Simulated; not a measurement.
Method: DFT PBE, scalar-relativistic, plane waves, PAW. All cells share a 420 eV cutoff and Γ-centred k meshes spaced at most about 0.3 Å⁻¹ (2π included). No spin polarisation.

Each guess is relaxed in cell and atoms at zero pressure, on a coarse mesh first where it starts far from rest and then on a converged one. The steps can't lower the symmetry of the start, but it can rise. Energies are static (0 K, no zero-point motion).

Two unrelaxed guesses for Sn3PbO4:

A.

```
CELL_PARAMETERS angstrom
3.86159 0.00000 0.00000
0.00000 3.86159 0.00000
0.00000 0.00000 10.15685
ATOMIC_POSITIONS crystal
Sn 0.50000 0.50000 0.61299
Sn 0.00000 0.00000 0.38701
Sn 0.00000 0.00000 0.88701
Pb 0.50000 0.50000 0.11299
O 0.50000 0.00000 0.00000
O 0.50000 0.00000 0.50000
O 0.00000 0.50000 0.00000
O 0.00000 0.50000 0.50000
```

B.

```
CELL_PARAMETERS angstrom
5.51871 0.00000 0.00000
0.00000 5.51871 0.00000
0.00000 0.00000 4.97297
ATOMIC_POSITIONS crystal
Sn 0.00000 0.50000 0.23690
Sn 0.50000 0.00000 0.23690
Sn 0.50000 0.50000 0.76310
Pb 0.00000 0.00000 0.76310
O 0.75000 0.25000 0.00000
O 0.25000 0.75000 0.00000
O 0.75000 0.75000 0.00000
O 0.25000 0.25000 0.00000
```

**Question.** Where do they end, and which end is lower?

**Answer.** B ends lower, by 12 meV/atom. A: P4mm at 18.9 Å³/atom → P4mm at 19.8 Å³/atom; B: P4mm at 18.9 Å³/atom → P4mm at 19.8 Å³/atom. Counting O atoms around Pb and Sn (those within 1.25 times the shortest such distance or 1.15 times the sum of covalent radii), the end of A and the end of B both have Sn 4, Pb 4. End of A. Conventional cell: a = 3.906 Å, c = 10.403 Å. Sn on its first site has 4 O at 2.29 Å; around Pb lie 4 O at 2.34 Å; around O on its first site lie 2 Sn at 2.24 Å, 2 Pb at 2.34 Å and 4 O at 2.76 Å; 3 more sites not described. End of B. Conventional cell: a = 5.523 Å, c = 5.205 Å. Sn on a site of symmetry 2mm has 4 O at 2.25 Å; Pb is surrounded by 4 O at 2.38 Å; O is surrounded by 3 Sn at 2.24–2.25 Å, 1 Pb at 2.38 Å and 4 O at 2.72–2.81 Å; 1 more site not described.

Ends held by symmetry can be saddle points. No dispersion correction is applied, so the spacing and binding between layers, chains or molecules are poorly described (P4mm at 19.8 Å³/atom), and this can change margins and order among such cells. These runs have no spin–orbit coupling, which can matter for Pb.
